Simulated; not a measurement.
Theory: DFT PBE, scalar-relativistic, plane waves, PAW. Settings: cutoff 420 eV, Γ-centred meshes spaced at most about 0.3 Å⁻¹, and about 0.25 Å⁻¹ or finer for metals (2π included), Gaussian smearing. Spin is collinear in cells that carry moments; the others ran without spin or lost their moments.

These are static total energies at zero pressure.

Two forms of VGa₂S₄ were relaxed alike.

A. (no moments)

```xyz
7
Lattice="3.5935 0.0000 0.0000 -1.7967 3.1120 0.0000 0.0000 0.0000 13.4058" Properties=species:S:1:pos:R:3 pbc="T T T"
V     0.0000    0.0000    0.0000
Ga    0.0000    2.0747    3.5671
Ga    1.7967    1.0373    9.8388
S     1.7967    1.0373    4.6360
S     0.0000    2.0747    1.2951
S     0.0000    2.0747    8.7698
S     1.7967    1.0373   12.1107
```

B. (parallel moments up to 1.4 μB)

```xyz
7
Lattice="-3.4801 3.4801 5.0989 3.4801 -3.4801 5.0989 3.4801 3.4801 -5.0989" Properties=species:S:1:pos:R:3 pbc="T T T"
Ga    0.0000    3.4801    0.0000
Ga    3.4801    0.0000    0.0000
V     0.0000    0.0000    5.0989
S     1.8599    1.8599    0.0000
S     1.6202    1.6202    5.0989
S     1.6202   -1.6202    5.0989
S    -1.6202    1.6202    5.0989
```

Question: Which would you expect to be lower, and how large is the difference?

Answer: A is lower, by 0.39 eV/atom. A has space group P-3m1 (No. 164), 21.4 Å³/atom and no gap on its mesh; B has space group I4/mmm (No. 139), 35.3 Å³/atom and no gap. Counting S atoms around Ga and V (those within 1.25 times the shortest such distance or 1.15 times the sum of covalent radii), A has V 6, Ga 4 and B has V 4, Ga 4. Their magnetic states differ too. In A, V has 6 S at 2.45 Å; around Ga lie 4 S at 2.27–2.33 Å; S on its first site is surrounded by 3 Ga at 2.33 Å; 1 more site not described. In B, Ga has 4 S at 2.47 Å; around V lie 4 S at 2.29 Å; S has 1 V at 2.29 Å and 2 Ga at 2.47 Å. Both come from invented guesses. The lowest form computed is the arrangement of A with parallel moments up to 2.2 μB (P-3m1), 86 meV/atom below it.

No dispersion correction is applied, so the spacing and binding between layers, chains or molecules are poorly described (P-3m1, I4/mmm), and this can change margins and order among such cells. In P-3m1 an odd number of electrons in the primitive cell allows no gap without spin; a larger cell or a magnetic state could open one. No Hubbard U is applied to the 3d shell of V. Another magnetic order may lie lower. Cells relaxed within their symmetry can be saddle points. Some types were kept out of the candidates beforehand, so the set may lack a known form.
